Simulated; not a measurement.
Li₇Sb: competing structures

These are results of an electronic-structure code, DFT PBE, scalar-relativistic, plane waves, PAW, not measurements. Settings: cutoff 420 eV, Γ-centred meshes spaced at most about 0.3 Å⁻¹, and about 0.25 Å⁻¹ or finer for metals (2π included), Gaussian smearing. No spin polarisation.

Energies over the elements count from the elements' standard structures at the same level, with no fitted energy shifts.

Temperature and zero-point effects are left out. Only the structures computed here compete, so a lower one can exist. These runs have no spin–orbit coupling, which can matter for Sb.

Invented guesses were relaxed alike, and ends that match in structure were merged. ΔE counts from the first row. Coordination counts Li atoms around Sb (those within 1.25 times the shortest such distance or 1.15 times the sum of covalent radii; a plus sign parts nearer from farther groups). The ends were matched against large subsets of the Crystallography Open Database and the Materials Project, so a missing match doesn't prove that a structure is unreported.

```
#        reached from  type and space group  atoms  Å³/atom  coordination  ΔE (meV/atom)  gap on mesh (eV)  in databases
1  Mg7Al type (P-6m2)       P-6m2 (No. 187)      8     18.8         Sb 12              0              0.00      no match
2  MgPt7 type (Fm-3m)       Fm-3m (No. 225)      8     18.8         Sb 12             47              0.00      no match
3         random cell        R-3m (No. 166)      8     18.9      Sb 6+6+6            130              0.00      no match
4         random cell         C2/m (No. 12)      8     21.1          Sb 6            168              0.00      no match
```

The lowest: Space group P-6m2 (No. 187), hexagonal, a = 6.047 Å, c = 4.746 Å. Li on a site of symmetry mm2 is surrounded by 10 Li at 2.96–3.07 Å and 2 Sb at 3.02 Å; Li on a second site of symmetry mm2 has 10 Li at 2.89–3.15 Å and 2 Sb at 2.90 Å; around Li on a site of symmetry -6m2 lie 12 Li at 2.96–3.02 Å; around Sb lie 12 Li at 2.90–3.02 Å. Its energy over the elements is −0.25 eV/atom. It lies below the elements, which doesn't yet make it stable against other compounds or structures. An observed structure of this formula, if there is one, may be missing.

```
Li Sb
1.0
     6.04659    0.00000    0.00000
    -3.02329    5.23650    0.00000
     0.00000    0.00000    4.74614
Li Sb
7 1
Direct
  0.00523 0.50262 0.00000
  0.49739 0.99477 0.00000
  0.49739 0.50262 0.00000
  0.15946 0.84054 0.50000
  0.15946 0.31891 0.50000
  0.68109 0.84054 0.50000
  0.66667 0.33333 0.50000
  0.00000 0.00000 0.00000
```

The second: Space group Fm-3m (No. 225), cubic, a = 8.446 Å. Around Li on a site of symmetry mmm lie 10 Li at 2.99 Å and 2 Sb at 2.99 Å; around Li on a site of symmetry m-3m lie 12 Li at 2.99 Å; Sb is surrounded by 12 Li at 2.99 Å. Counting Li atoms around Sb, the first and the second both have Sb 12. Cells relaxed within their symmetry can be saddle points.

```
Li Sb
1.0
     0.00000    4.22286    4.22286
     4.22286    0.00000    4.22286
     4.22286    4.22286    0.00000
Li Sb
7 1
Direct
  0.50000 0.00000 0.00000
  0.00000 0.50000 0.50000
  0.00000 0.50000 0.00000
  0.50000 0.00000 0.50000
  0.00000 0.00000 0.50000
  0.50000 0.50000 0.00000
  0.50000 0.50000 0.50000
  0.00000 0.00000 0.00000
```

Some candidate types were left out of the draw beforehand, so a known form may be missing.
